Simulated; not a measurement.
A free-standing Janus 1T monolayer of PtSSe, relaxed with r2SCAN in a plane-wave code. In-plane lattice: a = 3.620 Å, b = 3.620 Å, γ = 120.0°; thickness between the outer nuclei 2.56 Å. Pt is surrounded by 3 S at 2.42 Å and 3 Se at 2.48 Å; S is surrounded by 3 Pt at 2.42 Å; Se is surrounded by 3 Pt at 2.48 Å.

The axes x, y and z are those of this cell:
```yaml
crystal:
  lattice:
    - [3.61956, 0.00000, 0.00000]
    - [-1.80978, 3.13463, 0.00000]
    - [0.00000, 0.00000, 29.87351]
  atoms:
    - { symbol: Pt, position: [0.00000, 0.00000, 0.30266] }
    - { symbol: S, position: [0.33333, 0.66667, 0.34345] }
    - { symbol: Se, position: [0.66667, 0.33333, 0.25770] }
```
Periodic in the plane only; c spans the vacuum.

Unstrained: With PBE the valence top lies at Γ–K (0.41 of the way from Γ) and the conduction bottom at Γ–M (0.47 of the way from Γ), 1.547 eV higher; the smallest vertical gap, at Γ–M (0.40 of the way from Γ), is 1.683 eV. The r2SCAN gap is indirect, 1.770 eV (Γ–K (0.41 of the way from Γ) to Γ–M (0.47 of the way from Γ)), below the direct gap of 1.911 eV at Γ–M (0.40 of the way from Γ). HSE06 gives an indirect gap of 2.293 eV, from Γ to Γ–M (0.47 of the way from Γ); the least direct gap is 2.455 eV at Γ–M (0.40 of the way from Γ). Meshes: PBE 12×12×1, r2SCAN 12×12×1, HSE06 6×6×1. Strains are changes of length per length. After each strain the atoms were relaxed again with r2SCAN within the symmetry that the strain leaves, so tilts or polar shifts that break it weren't tested; points keep the names that they have in the unstrained zone. (Calculated; spin-unpolarised; the phase may be known or hypothetical.)

Task: Apply in-plane biaxial -1.5 %. How far does the gap move, against the unstrained cell?

Result: PBE: the gap goes from 1.547 to 1.571 eV (+0.024 eV); the edges go from Γ–K (0.41) → Γ–M (0.47) to (-0.083, 0.156, 0) → Γ–M (0.46). HSE06: the gap goes from 2.293 to 2.237 eV (-0.056 eV); the edges go from Γ → Γ–M (0.47) to Γ → Γ–M (0.46).

Task: Apply uniaxial -2.5 % along y, other directions held. How far does the gap move, against the unstrained cell?

Result: PBE: the gap goes from 1.547 to 1.487 eV (-0.060 eV); the edges go from Γ–K (0.41) → Γ–M (0.47) to (-0.120, 0.057, 0) → (0.234, -0.005, 0). HSE06: the gap goes from 2.293 to 2.132 eV (-0.161 eV); the edges go from Γ → Γ–M (0.47) to Γ → (0.234, -0.005, 0).

Task: Estimate what in-plane biaxial +5.0 % does to the gap.

Result: PBE: the gap goes from 1.547 to 1.227 eV (-0.320 eV); the edges go from Γ–K (0.41) → Γ–M (0.47) to (-0.146, 0.286, 0) → Γ–M (0.49). HSE06: the gap goes from 2.293 to 1.847 eV (-0.446 eV); the edges go from Γ → Γ–M (0.47) to (-0.146, 0.286, 0) → Γ–M (0.49).

Task: Apply uniaxial -1.5 % along x, other directions held. How far does the gap move, against the unstrained cell?

Result: PBE: the gap goes from 1.547 to 1.531 eV (-0.016 eV); the edges go from Γ–K (0.41) → Γ–M (0.47) to Γ–K (0.25) → Γ–M (0.46). r2SCAN: the gap goes from 1.770 to 1.759 eV (-0.011 eV); the edges go from Γ–K (0.41) → Γ–M (0.47) to Γ–K (0.25) → Γ–M (0.46). HSE06: the gap goes from 2.293 to 2.191 eV (-0.102 eV); the edges go from Γ → Γ–M (0.47) to Γ → Γ–M (0.46). The r2SCAN energy rises by 2.3 meV an atom.

No spin-orbit coupling is included; it can move band edges with weight on the heavy atoms by tenths of an eV.

Where an edge lies off the special points, it is a point of the mesh or the k point where a search put PBE's edge or least direct gap, reused for the other functionals, whose own edges may lie a little apart.

Coordinates of k points refer to the reciprocal vectors of the primitive cell of the runs.

The meshes of the hybrids are coarse, so their gaps aren't converged to the digits shown.

Wall time of the runs with 3 atoms in the input: PBE single point (5 runs), 7.5 to 15 s each on 2 threads; r2SCAN single point (2 runs), 20 to 30 s each on 2 threads; HSE06 single point (5 runs), 33 s to 2.2 min each on one NVIDIA H100 GPU, with 2 threads. They ran on 2 threads of AMD EPYC 7R13 (Zen 3), plus one NVIDIA H100 GPU for 5 of the runs. Each time covers all that its run computed. The hosts were shared, and the program was a development build.
